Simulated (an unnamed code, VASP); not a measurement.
BaO in VASP and in the unnamed code

```
Ba O
1.0
    -3.98325    0.00000    0.00000
     0.00000   -3.98325    0.00000
     0.00000    0.00000    5.39293
Ba O
2 2
Direct
  0.00000 0.00000 0.00000
  0.50000 0.50000 0.50000
  0.50000 0.50000 0.00000
  0.00000 0.00000 0.50000
```

The cell was built by a generator and isn't the measured one.

Alike in both runs: functional PBEsol; k mesh 8 × 8 × 6; occupations gaussian, width 0.02 eV; no spin polarisation.

The unnamed code relaxed the structure, and its values are those at the end. VASP's run is a single point on that final structure, the one shown.

|  | VASP | unnamed code |
| --- | --- | --- |
| version | VASP 6.6.1 | unnamed code |
| potentials or method | VASP PAW PBE potentials, release 64 (Ba_sv, O) | scalar-relativistic, plane waves, PAW |
| plane-wave cutoff (eV) | 520 | 420 |
| valence electrons in the cell | 32 | 32 |

|  | VASP | unnamed code | unnamed code less VASP |
| --- | --- | --- | --- |
| gap on the k mesh at the Fermi level (eV) | 1.61 | 1.68 | +0.078 |
| least direct gap on the mesh (eV) | 1.61 | 1.68 | +0.078 |
| pressure (GPa) | -0.4 | -2.2 | -1.73 |

Caveats: the PAW data sets were made with another functional, which shifts forces and pressure a little (VASP); spin-orbit coupling is left out, which moves the levels of the heavy elements. A k mesh can miss the band edges.

How long it took:

- unnamed code: 15 s of wall time on 4 threads of an Intel Xeon at 2.7 GHz, started by `dft run input.yaml --threads 4 --pin off --max-ram 8192MiB --backend cpu --events-out ev --progress --plain --runs-dir out`.

Each time is that of a single run on a host shared with other jobs, which can slow it. The unnamed code's time covers its whole relaxation, of 7 steps. The unnamed code was a development build.
